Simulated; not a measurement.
**Calculated 123Sb nuclear quadrupole resonance for Sb₂S₃**

Cell: an entry of the Crystallography Open Database (COD), ions relaxed with PBE at fixed cell.

Space group Pnma (No. 62); a = 11.3110, b = 3.8389, c = 11.2230 Å.

| site | Wyckoff | site symmetry | x | y | z |
| --- | --- | --- | --- | --- | --- |
| Sb1 | 4c | .m. | 0.4734 | 0.2500 | 0.3251 |
| Sb5 | 4c | .m. | 0.3491 | 0.7500 | 0.0343 |
| S9 | 4c | .m. | 0.2911 | 0.2500 | 0.1907 |
| S13 | 4c | .m. | 0.5505 | 0.7500 | 0.1244 |
| S17 | 4c | .m. | 0.3755 | 0.7500 | 0.4403 |

One atom of each set is listed.

Method: Kohn–Sham DFT, r2SCAN, plane waves and PAW, scalar-relativistic, 500 eV cutoff, Γ-centred 3×7×3 k-points, Fermi–Dirac smearing 0.02 eV.

123Sb: I = 7/2, Q = -692.0 mb (year-2017 value). Static lattice, zero field.

(1) Predict the zero-field 123Sb lines of each site.

(2) And for ¹²¹Sb (I = 5/2, Q = -543.0 mb) on Sb5?

Answers

(1) For I = 7/2 and η = 0 the lines are |C_Q|/14 times 1, 2 and 3; η shifts the lowest up most. At large η the states mix, and weaker lines appear at sums of the main ones; lines under 5 % of the strongest are left out.

| site | atoms | V_zz (10²¹ V/m²) | C_Q (MHz) | η | line frequencies (MHz) |
| --- | --- | --- | --- | --- | --- |
| Sb1 | 4 | -15.79 | 264 | 0.41 | 27.8, 35.5, 55.6, 63.3 |
| Sb5 | 4 | -18.87 | 316 | 0.04 | 22.7, 45.1, 67.6 |

(2) C_Q scales with Q to 248 MHz, with lines at 37.2, 74.3 MHz.

At Sb1 V_zz stands upright on the plane through its three neighbours (within 12°).

The largest force is 0.3 eV/Å, so the atoms aren't at the calculated equilibrium and relaxing them would move these values. Without spin–orbit coupling (the program notes it for Sb) the gradients can shift by some per cent, and by up to a factor of two, as the program warns. With these PAW files V_zz is typically within 2 to 3 % of all-electron values, but misses above 10 % occur on Sb.

Cost: the run behind this (20 atoms in its input) needed 2.5 min of wall time on one thread of Arm Neoverse V2. The command was `dft run input.yaml --threads 1 --pin off --max-ram 3072MiB --backend cpu --events-out ev --progress --plain --runs-dir out`. The host was shared, and the program was a development build.
